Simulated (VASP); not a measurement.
# HfO2 (Fm-3m) in VASP: notebook

Runs on HfO2. Level: PBE. Tasks: single point, relaxation of cell and atoms.

Everything below comes from runs of VASP 6.6.1. Logs are shortened: lines on timing, memory, paths and dates and some standing lists are left out, and cuts for length are marked.

### Step 1. The structure

Symmetry: Fm-3m, No. 225, cubic system. Conventional cell: a = 5.098 Å, b = 5.098 Å, c = 5.098 Å, α = 90.00°, β = 90.00°, γ = 90.00°. Hf (site symmetry m-3m) has 8 O at 2.21 Å as nearest neighbours. O (site symmetry -43m) is surrounded by 4 Hf at 2.21 Å.

Measurements of this composition are mostly on another form, of space group No. 14.

### Step 2. Single point, PBE

INCAR reads:

```
  PREC = Accurate
  ENCUT = 520
  EDIFF = 1E-6
  ISMEAR = 0
  SIGMA = 0.02
  LREAL = F
  LASPH = T
  NELM = 100
  ALGO = Fast
  ISIF = 2
  LWAVE = F
  LCHARG = T
  GGA = PE
  LELF = T
  LVHAR = T
  NBANDS = 18
```

KPOINTS reads:

```
regular mesh
0
Gamma
  8 8 8
```

POSCAR reads:

```
HfO2
1.0
    0.0000000000      2.5488057644      2.5488057644
    2.5488057644      0.0000000000      2.5488057644
    2.5488057644      2.5488057644      0.0000000000
Hf O
1 2
Direct
    0.0000000000      0.0000000000      0.0000000000
    0.2500000000      0.2500000000      0.2500000000
    0.7500000000      0.7500000000      0.7500000000
```

Potentials or basis: VASP PAW PBE potentials, release 64 (Hf_pv, O).

Command:

```console
$ cat potpaw_PBE.64/Hf_pv/POTCAR potpaw_PBE.64/O/POTCAR > POTCAR
$ mpirun -np 1 vasp_std > vasp.out
```

OUTCAR:

```text
PREC = Accurate
   ENCUT = 520
   EDIFF = 1E-6
   ISMEAR = 0
   LREAL = F
   LASPH = T
   NELM = 100
   ISIF = 2
   GGA = PE

 ion  position               nearest neighbor table
   1  0.000  0.000  0.000-   3 2.21   3 2.21   3 2.21   2 2.21   3 2.21   2 2.21   2 2.21   2 2.21

   2  0.250  0.250  0.250-   1 2.21   1 2.21   1 2.21   1 2.21
   3  0.750  0.750  0.750-   1 2.21   1 2.21   1 2.21   1 2.21

  LATTYP: Found a face centered cubic cell.
 ALAT       =     5.0976115288

  Lattice vectors:

 A1 = (   0.0000000000,   2.5488057644,   2.5488057644)
 A2 = (   2.5488057644,   0.0000000000,   2.5488057644)
 A3 = (   2.5488057644,   2.5488057644,   0.0000000000)

Analysis of symmetry for initial positions (statically):
=====================================================================
 Subroutine PRICEL returns:
 Original cell was already a primitive cell.

 Routine SETGRP: Setting up the symmetry group for a
 face centered cubic supercell.

 Subroutine GETGRP returns: Found 48 space group operations
 (whereof 48 operations were pure point group operations)
 out of a pool of 48 trial point group operations.

The static configuration has the point symmetry O_h .

Analysis of symmetry for dynamics (positions and initial velocities):
=====================================================================
 Subroutine PRICEL returns:
 Original cell was already a primitive cell.

 Routine SETGRP: Setting up the symmetry group for a
 face centered cubic supercell.

 Subroutine GETGRP returns: Found 48 space group operations
 (whereof 48 operations were pure point group operations)
 out of a pool of 48 trial point group operations.

The dynamic configuration has the point symmetry O_h .

 Subroutine INISYM returns: Found 48 space group operations
 (whereof 48 operations are pure point group operations),
 and found     1 'primitive' translations

----------------------------------------------------------------------------------------

                                     Primitive cell

  volume of cell :      33.1162

  direct lattice vectors                    reciprocal lattice vectors
     0.000000000  2.548805764  2.548805764    -0.196170303  0.196170303  0.196170303
     2.548805764  0.000000000  2.548805764     0.196170303 -0.196170303  0.196170303
     2.548805764  2.548805764  0.000000000     0.196170303  0.196170303 -0.196170303

  length of vectors
     3.604555680  3.604555680  3.604555680     0.339776932  0.339776932  0.339776932

  position of ions in fractional coordinates (direct lattice)
     0.000000000  0.000000000  0.000000000
     0.250000000  0.250000000  0.250000000
     0.750000000  0.750000000  0.750000000

  ion indices of the primitive-cell ions
   primitive index   ion index
                 1           1
                 2           2
                 3           3

----------------------------------------------------------------------------------------

 KPOINTS: regular mesh

Automatic generation of k-mesh.
 Grid dimensions read from file:
 generate k-points for:    8    8    8

 Generating k-lattice:

  Cartesian coordinates                     Fractional coordinates (reciprocal lattice)
    -0.024521288  0.024521288  0.024521288     0.125000000  0.000000000  0.000000000
     0.024521288 -0.024521288  0.024521288     0.000000000  0.125000000  0.000000000
     0.024521288  0.024521288 -0.024521288     0.000000000  0.000000000  0.125000000

  Length of vectors
     0.042472117  0.042472117  0.042472117

  Shift w.r.t. Gamma in fractional coordinates (k-lattice)
     0.000000000  0.000000000  0.000000000

 Subroutine IBZKPT returns following result:
 ===========================================

 Found     29 irreducible k-points:

 Following reciprocal coordinates:
            Coordinates               Weight
  0.000000  0.000000  0.000000      1.000000
  0.125000  0.000000  0.000000      8.000000
  0.250000  0.000000  0.000000      8.000000
  0.375000  0.000000  0.000000      8.000000
  0.500000  0.000000  0.000000      4.000000
  0.125000  0.125000  0.000000      6.000000
[... 16 lines left out ...]
  0.500000  0.250000  0.125000     48.000000
 -0.375000  0.250000  0.125000     24.000000
 [... further k-points ...]
   k-points           NKPTS =     29   k-points in BZ     NKDIM =     29   number of bands    NBANDS=     18
   number of dos      NEDOS =    301   number of ions     NIONS =      3
   total plane-waves  NPLWV =  21952
   dimension x,y,z NGX =    28 NGY =   28 NGZ =   28
   dimension x,y,z NGXF=    56 NGYF=   56 NGZF=   56
   ions per type =               1   2
   NGX,Y,Z   is equivalent  to a cutoff of  12.91, 12.91, 12.91 a.u.
   NGXF,Y,Z  is equivalent  to a cutoff of  25.83, 25.83, 25.83 a.u.
 SYSTEM =  unknown system
   PREC   = accura    normal or accurate (medium, high low for compatibility)
   ISTART =      0    job   : 0-new  1-cont  2-samecut
   ICHARG =      2    charge: 1-file 2-atom 10-const
   ISPIN  =      1    spin polarized calculation?
   LNONCOLLINEAR =      F non collinear calculations
   LSORBIT =      F    spin-orbit coupling
   LASPH  =      T    aspherical Exc in radial PAW
   ENCUT  =  520.0 eV  38.22 Ry    6.18 a.u.   6.70  6.70  6.70*2*pi/ulx,y,z
   NELM   =    100;   NELMIN=  2; NELMDL= -5     # of ELM steps
   EDIFF  = 0.1E-05   stopping-criterion for ELM
   LREAL  =      F    real-space projection
   EDIFFG = 0.1E-04   stopping-criterion for IOM
   NSW    =      0    number of steps for IOM
   IBRION =     -1    ionic relax: 0-MD 1-quasi-New 2-CG
   NFREE  =      0    steps in history (QN), initial steepest desc. (CG)
   ISIF   =      2    stress and relaxation
   ISYM   =      2    0-nonsym 1-usesym 2-fastsym
   POTIM  = 0.5000    time-step for ionic-motion
   TEBEG  =    0.0;   TEEND  =   0.0 temperature during run
   PSTRESS=    0.0 pullay stress
   NELECT =      22.0000    total number of electrons
   NUPDOWN=      -1.0000    fix difference up-down
   EMIN   =  10.00;   EMAX   =-10.00  energy-range for DOS
   EFERMI =   0.00;   METHOD = LEGACY
   ISMEAR =     0;   SIGMA  =   0.02  broadening in eV -4-tet -1-fermi 0-gaus
   EFERMI_NEDOS =   21; number of points for ismear=-14 and -15
   IALGO  =     68    algorithm
   IMIX   =      4    mixing-type and parameters
     AMIX     =   0.40;   BMIX     =  1.00
     AMIX_MAG =   1.60;   BMIX_MAG =  1.00
  volume/ion in A,a.u.               =      11.04        74.49
  Fermi-wavevector in a.u.,A,eV,Ry     =   1.428463  2.699404 27.762776  2.040506
  Thomas-Fermi vector in A             =   2.548522
   LORBIT       =      0    0 simple, 1 ext, 2 COOP (PROOUT), +10 PAW based schemes
   GGA     = PE    functional components
   LHFCALC =     F    Hartree Fock is set to
   AEXX    =    0.0000 exact exchange contribution
   IVDW    =     0    specifies the selected vdW correction
   LEPSILON=     F    determine dielectric tensor
   LRPA    =     F    only Hartree local field effects (RPA)
 non-spin polarized calculation
 RMM-DIIS sequential band-by-band and
 Gauss-broadening in eV      SIGMA  =   0.02
  energy-cutoff  :      520.00
  volume of cell :       33.12
 maximum number of plane-waves:       911
   NGX = 13   NGY = 13   NGZ = 13

 number of electron      21.9999992 magnetization

 Free energy of the ion-electron system (eV)
  ---------------------------------------------------
  ext. energy  EPLUGINS =         0.00000000
  ---------------------------------------------------
  free energy    TOTEN  =       -30.24335853 eV

  energy without entropy =      -30.24335853  energy(sigma->0) =      -30.24335853

 E-fermi :   4.2848     XC(G=0): -11.7516

 val. band max:        4.1404968093   @ k =   0.5000   0.5000   0.0000
 cond. band min:       7.8976057008   @ k =   0.5000   0.5000   0.0000
 fundamental gap:      3.7571088914
 Fermi energy:         4.2848198511

 k-point     1 :       0.0000    0.0000    0.0000
  band No.  band energies     occupation
      1     -25.6233      2.00000
      2     -25.6233      2.00000
      3     -25.6233      2.00000
      4     -14.4907      2.00000
      5     -11.5385      2.00000
      6      -1.1027      2.00000
[... 10 lines left out ...]
     17      14.3577      0.00000
     18      18.2133      0.00000

 k-point     2 :       0.1250    0.0000    0.0000
  band No.  band energies     occupation
      1     -25.6854      2.00000
      2     -25.6301      2.00000
      3     -25.6301      2.00000
      4     -14.2909      2.00000
      5     -11.7017      2.00000
      6      -0.9554      2.00000
[... 10 lines left out ...]
     17      14.1021      0.00000
     18      17.6679      0.00000

 k-point     3 :       0.2500    0.0000    0.0000
  band No.  band energies     occupation
      1     -25.8300      2.00000
      2     -25.6465      2.00000
      3     -25.6465      2.00000
      4     -13.8151      2.00000
      5     -12.0345      2.00000
      6      -0.5901      2.00000
[... 10 lines left out ...]
     17      13.6406      0.00000
     18      16.6432      0.00000

 k-point     4 :       0.3750    0.0000    0.0000
  band No.  band energies     occupation
      1     -25.9678      2.00000
      2     -25.6628      2.00000
      3     -25.6628      2.00000
      4     -13.3977      2.00000
      5     -12.2379      2.00000
      6      -0.2245      2.00000
[... 10 lines left out ...]
     17      13.5756      0.00000
     18      16.1283      0.00000

 k-point     5 :       0.5000    0.0000    0.0000
  band No.  band energies     occupation
      1     -26.0230      2.00000
      2     -25.6695      2.00000
      3     -25.6695      2.00000
      4     -13.2810      2.00000
      5     -12.2454      2.00000
      6      -0.0816      2.00000
[... 10 lines left out ...]
     17      13.3459      0.00000
     18      16.4562      0.00000

 k-point     6 :       0.1250    0.1250    0.0000
  band No.  band energies     occupation
      1     -25.6905      2.00000
      2     -25.6401      2.00000
      3     -25.6401      2.00000
      4     -14.2207      2.00000
      5     -11.7563      2.00000
      6      -0.9378      2.00000
[... 10 lines left out ...]
     17      14.0268      0.00000
     18      17.5459      0.00000

 k-point     7 :       0.2500    0.1250    0.0000
  band No.  band energies     occupation
      1     -25.7973      2.00000
      2     -25.6587      2.00000
      3     -25.6578      2.00000
      4     -13.8234      2.00000
      5     -12.0351      2.00000
      6      -0.6650      2.00000
[... 10 lines left out ...]
     17      13.7093      0.00000
     18      17.1469      0.00000

 k-point     8 :       0.3750    0.1250    0.0000
  band No.  band energies     occupation
      1     -25.9256      2.00000
      2     -25.6852      2.00000
      3     -25.6751      2.00000
      4     -13.3597      2.00000
      5     -12.2856      2.00000
      6      -0.3487      2.00000
[... 10 lines left out ...]
     17      14.0478      0.00000
     18      16.5458      0.00000
[... 229 lines left out ...]
     17      16.0919      0.00000
     18      18.2811      0.00000

 k-point    20 :      -0.3750    0.3750    0.0000
  band No.  band energies     occupation
      1     -25.9622      2.00000
      2     -25.8355      2.00000
      3     -25.7154      2.00000
      4     -12.7320      2.00000
      5     -12.4892      2.00000
      6      -1.5797      2.00000
[... 10 lines left out ...]
     17      16.6703      0.00000
     18      17.8041      0.00000

 k-point    21 :       0.5000    0.5000    0.0000
  band No.  band energies     occupation
      1     -26.0461      2.00000
      2     -25.7374      2.00000
      3     -25.7374      2.00000
      4     -12.7789      2.00000
      5     -12.4175      2.00000
      6      -2.2226      2.00000
[... 10 lines left out ...]
     17      17.1728      0.00000
     18      17.6983      0.00000

 k-point    22 :       0.3750    0.2500    0.1250
  band No.  band energies     occupation
      1     -25.8739      2.00000
      2     -25.7125      2.00000
      3     -25.6674      2.00000
      4     -13.4095      2.00000
      5     -12.2810      2.00000
      6      -0.5983      2.00000
[... 10 lines left out ...]
     17      13.8376      0.00000
     18      17.2011      0.00000

 k-point    23 :       0.5000    0.2500    0.1250
  band No.  band energies     occupation
      1     -25.9416      2.00000
      2     -25.7636      2.00000
      3     -25.6859      2.00000
      4     -13.0326      2.00000
      5     -12.4388      2.00000
      6      -0.6023      2.00000
[... 10 lines left out ...]
     17      14.7796      0.00000
     18      17.0206      0.00000

 k-point    24 :      -0.3750    0.2500    0.1250
  band No.  band energies     occupation
      1     -25.9682      2.00000
      2     -25.7839      2.00000
      3     -25.6951      2.00000
      4     -12.9427      2.00000
      5     -12.4221      2.00000
      6      -0.6063      2.00000
[... 10 lines left out ...]
     17      15.0271      0.00000
     18      16.9924      0.00000

 [... further k-points ...]

------------------------ aborting loop because EDIFF is reached ----------------------------------------

  FORCE on cell =-STRESS in cart. coord.  units (eV):
  Direction    XX          YY          ZZ          XY          YZ          ZX
  --------------------------------------------------------------------------------------
  -------------------------------------------------------------------------------------
  Total       -0.7444067     -0.7444067     -0.7444067      0.0000000     -0.0000000      0.0000000
  in kB      -36.0147670    -36.0147670    -36.0147670      0.0000000     -0.0000000      0.0000000
  external PRESSURE =     -36.0147670 kB  Pullay stress =       0.0000000 kB

 VOLUME and BASIS-vectors are now :
 -----------------------------------------------------------------------------
  energy-cutoff  :      520.00
  volume of cell :       33.12
      direct lattice vectors                 reciprocal lattice vectors
     0.000000000  2.548805764  2.548805764    -0.196170303  0.196170303  0.196170303
     2.548805764  0.000000000  2.548805764     0.196170303 -0.196170303  0.196170303
     2.548805764  2.548805764  0.000000000     0.196170303  0.196170303 -0.196170303

 POSITION                                       TOTAL-FORCE (eV/Angst)
 -----------------------------------------------------------------------------------
      0.00000      0.00000      0.00000         0.000000      0.000000     -0.000000
      1.27440      1.27440      1.27440        -0.000000     -0.000000      0.000000
      3.82321      3.82321      3.82321         0.000000      0.000000     -0.000000
 -----------------------------------------------------------------------------------
    total drift:                                0.000000      0.000000      0.000000

  FREE ENERGIE OF THE ION-ELECTRON SYSTEM (eV)
  ---------------------------------------------------
  free  energy   TOTEN  =       -30.2433585269 eV

  energy  without entropy=      -30.2433585269  energy(sigma->0) =      -30.24335853
```

Run time: 13 s. Hardware: 1 thread of AMD EPYC 9R45 (Zen 5), shared host; peak memory 0.13 GiB.

What came out:

| Quantity | Value |
| --- | --- |
| Free energy | -30.2434 eV |
| Pressure | -3.6 GPa |
| Band gap on the k mesh | 3.76 eV, direct |

Caveat: spin-orbit coupling is left out, which moves the levels of the heavy elements. A hybrid or GW would open this gap; PBE tends to underestimate it.

(Continued in part 2 of 2.)
